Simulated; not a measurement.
A free-standing chair-type functionalised monolayer of SiSnClCl at its r2SCAN geometry, run in a plane-wave code at 4 levels of theory. All values are calculated for a non-magnetic cell, which may be hypothetical.

The LDA input:
```yaml
crystal:
  lattice:
    - [4.345696776, 0.0, 0.0]
    - [-2.172848388, 3.7634838051, 0.0]
    - [0.0, 0.0, 34.100266664]
  atoms:
    - { symbol: Si, position: [0.3333333333, 0.6666666667, 0.3039053258] }
    - { symbol: Sn, position: [0.6666666667, 0.3333333333, 0.2821428993] }
    - { symbol: Cl, position: [0.3333333333, 0.6666666667, 0.3649452013] }
    - { symbol: Cl, position: [0.6666666667, 0.3333333333, 0.2136484924] }
  periodic: [true, true, false]
kpoints:
  mp_grid: { grid: [12, 12, 1] }
  band_path:
    path: [[0.0, 0.0, 0.0], [0.5, 0.0, 0.0], [0.3333333333, 0.3333333333, 0.0]]
    npoints: 1
hamiltonian:
  xc: lda
scf:
  occupations: { method: fixed }
  n_extra_bands: 5
output:
  forces: true
  stress: true
  eigenvalues: true
```

Main results, then, where recorded, the levels near the gap in eV from the Fermi energy (columns number the bands from 0), one row a point of the path (Γ, M, K):
```
Crystal: 4 atoms, lattice volume = 557.708 Å³
Symmetry: 6 space group operations
Space group: P3m1 (ITA 156)
```
```
Basis set: ecut = 420 eV, 10979 PW (Γ)
k-points: 19 of 144 (time reversal used)
SCF converged after 9 iterations
Free energy (F): -8578.097833 eV
Fermi energy:    -6.183424 eV
--- Forces (eV/Å), atoms counted from 1 ---
  atom   1  Si      0.00000      0.00000      0.00006
  atom   2  Sn      0.00000      0.00000    -0.02240
  atom   3  Cl      0.00000      0.00000    -0.20067
  atom   4  Cl      0.00000      0.00000      0.22285
--- 2D stress c σ (N/m, compression-positive) ---
       -0.766917       0.000000       0.000000
        0.000000      -0.766917       0.000000
        0.000000       0.000000       0.000000
  P = ½ c Tr σ = -0.7669 N/m
```
```tsv
band_12	band_13	band_14	band_15	band_16	band_17	band_18
-1.973	-1.973	0.000	0.000	0.556	1.855	3.338
-2.777	-2.304	-2.252	-0.891	1.391	3.028	3.739
-2.828	-2.623	-2.160	-1.649	3.443	3.629	4.697
```

The LDA gap is direct at Γ: 0.56 eV.

Question: In the first input these blocks are replaced (the band path and keys that only write files left aside):
```yaml
hamiltonian:
  xc: pbe
scf:
  occupations: { method: fermi_dirac, width: 0.02 }
  n_extra_bands: 10
magnetization:
  noncollinear: true
  spin_orbit: true
```
What comes out?

Answer:
```
Basis set: ecut = 420 eV, 10979 PW (Γ)
k-points: 19 of 144 (time reversal used)
SCF converged after 9 iterations
Free energy (F): -8823.420177 eV
Fermi energy:    -5.627386 eV
--- Forces (eV/Å), atoms counted from 1 ---
  atom   1  Si      0.00000      0.00000    -0.09072
  atom   2  Sn      0.00000      0.00000      0.13038
  atom   3  Cl      0.00000      0.00000      0.23157
  atom   4  Cl      0.00000      0.00000    -0.27127
--- 2D stress c σ (N/m, compression-positive) ---
        0.785660       0.000000       0.000000
        0.000000       0.785660       0.000000
        0.000000       0.000000       0.000000
  P = ½ c Tr σ = 0.7857 N/m
```
```tsv
band_24	band_25	band_26	band_27	band_28	band_29	band_30	band_31	band_32	band_33	band_34	band_35	band_36	band_37
-2.437	-2.437	-2.326	-2.326	-0.513	-0.513	-0.314	-0.314	0.314	0.314	1.603	1.603	2.908	2.908
-3.163	-3.163	-2.704	-2.704	-2.633	-2.633	-1.304	-1.304	1.113	1.113	2.751	2.751	3.472	3.472
-3.233	-3.172	-3.034	-2.996	-2.586	-2.517	-2.086	-2.011	3.156	3.179	3.316	3.342	4.373	4.396
```
With PBE+SOC the gap is 0.63 eV and direct, at Γ. With the atoms held, the mean in-plane stress is +0.79 N/m (compression positive).

Question: In the first input these blocks are replaced (the band path and keys that only write files left aside):
```yaml
kpoints:
  mp_grid: { grid: [6, 6, 1] }
hamiltonian:
  xc: hse06
scf:
  occupations: { method: fermi_dirac, width: 0.02 }
  n_extra_bands: 10
magnetization:
  noncollinear: true
  spin_orbit: true
output:
  eigenvalues: true
```
What comes out?

Answer:
```
Basis set: ecut = 420 eV, 10979 PW (Γ)
k-points: 7 of 36 (time reversal used)
Exchange kernel: α = 0.2500, screened, ω = 0.2079 Å⁻¹, Wigner–Seitz truncation, v(0) = 1046.8912 eV·Å³, q-mesh 6×6×1
hybrid outer 1: dexx = +9.105e-3 eV, tail = 2.78e-5 eV
hybrid outer 2: dexx = +3.075e-7 eV, tail = 1.12e-7 eV, Δε = 2.02e-3 eV
hybrid SCF converged: 2 outer / 11 inner (+9 warm-up)
Free energy (F): -8825.052446 eV
Fermi energy:    -5.818911 eV
```
```tsv
band_24	band_25	band_26	band_27	band_28	band_29	band_30	band_31	band_32	band_33	band_34	band_35	band_36	band_37
-3.273	-3.273	-3.160	-3.160	-0.874	-0.874	-0.649	-0.649	0.649	0.649	2.144	2.144	3.344	3.344
-3.894	-3.894	-3.520	-3.520	-3.456	-3.456	-1.798	-1.798	1.424	1.424	3.335	3.335	4.042	4.042
-4.063	-3.989	-3.740	-3.705	-3.419	-3.348	-2.749	-2.659	3.775	3.797	3.947	3.972	4.981	5.000
```
HSE06+SOC gives a direct gap of 1.30 eV at Γ.

Hartree-Fock. Against the first input these blocks differ (the band path and keys that only write files left aside):
```yaml
kpoints:
  mp_grid: { grid: [6, 6, 1] }
hamiltonian:
  xc: hf
```

```
Basis set: ecut = 420 eV, 10979 PW (Γ)
k-points: 7 of 36 (time reversal used)
Exchange kernel: α = 1.0000, full range, Wigner–Seitz truncation, v(0) = 25119.4534 eV·Å³, q-mesh 6×6×1
hybrid outer 1: dexx = +7.871e-1 eV, tail = 6.77e-3 eV
hybrid outer 2: dexx = +4.792e-4 eV, tail = 4.20e-5 eV, Δε = 2.49e-2 eV, ΔF = 2.74e-1 eV/Å
hybrid outer 3: dexx = +6.913e-6 eV, tail = 5.76e-7 eV, Δε = 1.96e-3 eV, ΔF = 2.76e-3 eV/Å
hybrid outer 4: dexx = +1.300e-7 eV, tail = 1.30e-8 eV, Δε = 2.38e-4 eV, ΔF = 5.49e-4 eV/Å
hybrid outer 5: dexx = +3.317e-9 eV, tail = 4.16e-10 eV, Δε = 4.63e-5 eV, ΔF = 4.67e-5 eV/Å
hybrid SCF converged: 5 outer / 27 inner (+6 warm-up)
Free energy (F): -8721.232708 eV
Fermi energy:    -8.825574 eV
--- Forces (eV/Å), atoms counted from 1 ---
  atom   1  Si      0.00000      0.00000      0.00882
  atom   2  Sn      0.00000      0.00000    -0.15359
  atom   3  Cl      0.00000      0.00000      0.09049
  atom   4  Cl      0.00000      0.00000      0.05426
--- 2D stress c σ (N/m, compression-positive) ---
        0.656586       0.000000       0.000000
        0.000000       0.656586       0.000000
        0.000000       0.000000       0.000000
  P = ½ c Tr σ = 0.6566 N/m
```
```tsv
band_12	band_13	band_14	band_15	band_16	band_17	band_18
-3.992	-3.992	0.000	0.000	6.784	8.416	8.734
-4.457	-4.267	-4.069	-1.420	7.391	10.056	10.608
-4.841	-4.161	-4.048	-2.786	10.654	10.815	11.647
```

With Hartree-Fock the gap is 6.78 eV and direct, at Γ. The mean in-plane stress at these positions is +0.7 N/m, compression counted positive. The stress of a hybrid is loosely converged here.

Small level splittings and stresses of the hybrids carry the error of their coarser meshes.

Totals of different functionals, or with and without spin-orbit coupling, can't be compared.

Only the levels marked +SOC include spin-orbit coupling.

The meshes of the hybrids are coarse, so their gaps aren't converged to the digits shown.

Run times: 7 timed runs behind this (inputs of 4 atoms) took 9 s to 12 min of wall time each (median 36 s), on 4 threads of Arm Neoverse V2. For example: LDA single point, 9 s; PBE band structure, 11 s; PBE relaxation, 14 s; r2SCAN relaxation, 36 s. Launch command: `dft run input.yaml --threads 4 --pin off --max-ram 5529MiB --backend cpu --events-out ev --progress --plain --runs-dir out`. The times give a sense of scale, and aren't a controlled comparison. The hosts were shared, so the times are rough. The program was a development build.
